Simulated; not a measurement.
All numbers below come from DFT PBE, scalar-relativistic, plane waves, PAW. Cutoff 420 eV, Γ-centred meshes of about 0.25 Å⁻¹ or finer for metals and 0.3 Å⁻¹ for insulators (2π included), Gaussian smearing. No spin polarisation.

All energies are static (0 K, no zero-point motion).

Two relaxed structures of Si₇Ge:

A.

```xyz
16
Lattice="3.8903 2.2460 6.3517 -3.8903 2.2460 6.3517 0.0000 -4.4921 6.3517" Properties=species:S:1:pos:R:3 pbc="T T T"
Si    0.0000    0.0000   10.7173
Si    0.0000    0.0000    8.3379
Si    1.9443   -1.1226    7.5433
Si   -1.9443    1.1226   11.5119
Si    0.0000    2.2451    7.5433
Si    0.0000   -2.2451   11.5119
Si   -1.9443   -1.1226    7.5433
Si    1.9443    1.1226   11.5119
Si   -1.9210    1.1091    4.3569
Si    0.0000   -2.2182    4.3569
Si    1.9210    1.1091    4.3569
Si    0.0000    2.2182   14.6983
Si   -1.9210   -1.1091   14.6983
Si    1.9210   -1.1091   14.6983
Ge    0.0000    0.0000   17.8331
Ge    0.0000    0.0000    1.2221
```

B.

```xyz
8
Lattice="5.5009 0.0000 0.0000 0.0000 5.5009 0.0000 0.0000 0.0000 5.5009" Properties=species:S:1:pos:R:3 pbc="T T T"
Si    0.0000    2.7505    2.7505
Si    4.1095    4.1095    1.3914
Si    2.7505    0.0000    2.7505
Si    2.7505    2.7505    0.0000
Si    4.1095    1.3914    4.1095
Si    1.3914    4.1095    4.1095
Si    1.3914    1.3914    1.3914
Ge    0.0000    0.0000    0.0000
```

Question: Which would you expect to be lower, and how large is the difference?

Answer: They are level within the accuracy (under 1 meV/atom apart). A has Si and Ge ordered on diamond sites, space group R-3m (No. 166), 20.8 Å³/atom and a gap of 0.54 eV on its mesh; B has Si and Ge ordered on diamond sites, space group P-43m (No. 215), 20.8 Å³/atom and a gap of 0.42 eV. Counting Si atoms around Ge (those within 1.25 times the shortest such distance or 1.15 times the sum of covalent radii), A has Ge 3 and B has Ge 4. Both come from trial cells of a structure search.

Kohn–Sham gaps at this level usually fall short of measured ones. With atoms moved at random, B came back. A had no clear such test and can be a saddle point.

Wall-clock times, where recorded: PBE cell relaxation (2 runs, 8 to 16 atoms), 2.4 to 8.2 min each on one thread; PBE phonon run, 10 min on 3 threads. They ran on Intel Xeon at 2.5 GHz (Skylake/Cascade Lake). Launch command of the longest: `dft run input.yaml --threads 3 --pin off --max-ram 7680MiB --backend cpu --events-out ev --progress --plain --runs-dir out`. The times give a sense of scale, and aren't a controlled comparison. The hosts were shared, and the program was a development build.
